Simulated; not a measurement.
## Structure relaxation of SnAu

Level of theory: DFT PBE, scalar-relativistic, plane waves, PAW. Cutoff 420 eV, Γ-centred k mesh, Gaussian smearing, no spin polarisation in the final step.

SnAu was placed on the caesium chloride structure type (Pm-3m, No. 221), with Sn in place of Cs, Au in place of Cl, at a guessed volume.

```
CELL_PARAMETERS angstrom
3.60189 0.00000 0.00000
0.00000 3.60189 0.00000
0.00000 0.00000 3.60189
ATOMIC_POSITIONS crystal
Sn 0.00000 0.00000 0.00000
Au 0.50000 0.50000 0.50000
```

Cell and atoms relax at zero pressure; the relaxation can't lower the symmetry of the start.

The zero of energy is the elements' standard structures at the same level; no fitted shifts are applied.

Problem. Describe the relaxed structure.

Solution. It keeps Pm-3m (No. 221). The result has the caesium chloride structure. Conventional cell: a = 3.557 Å. Around Sn lie 8 Au at 3.08 Å and 6 Sn at 3.56 Å; Au has 8 Sn at 3.08 Å and 6 Au at 3.56 Å.

```cif
data_structure
_symmetry_space_group_name_H-M 'Pm-3m'
_symmetry_Int_Tables_number 221
_cell_length_a 3.5574
_cell_length_b 3.5574
_cell_length_c 3.5574
_cell_angle_alpha 90.000
_cell_angle_beta 90.000
_cell_angle_gamma 90.000
_cell_volume 45.02
loop_
_atom_site_label
_atom_site_type_symbol
_atom_site_symmetry_multiplicity
_atom_site_Wyckoff_symbol
_atom_site_fract_x
_atom_site_fract_y
_atom_site_fract_z
_atom_site_occupancy
Sn1 Sn 1 a 0.00000 0.00000 0.00000 1
Au1 Au 1 b 0.50000 0.50000 0.50000 1
```

Problem. What are its volume, energy, density and gap?

Solution. The volume per atom is 22.51 Å³. The density is 11.64 g/cm³ and the energy over the elements is -0.04 eV/atom. The gap on the 16×16×16 mesh is 0 eV (a metal).

The final run used a 16×16×16 mesh on its 2-atom cell and 0.10 eV smearing. For metals, differences of a few meV/atom aren't resolved. Spin–orbit coupling is left out. Symmetry constrained the relaxation, so the result can be a saddle point.

Cost: 2 runs of about 0.4 core-minutes in all, on Intel Xeon 6975P-C (Granite Rapids) (shared hosts).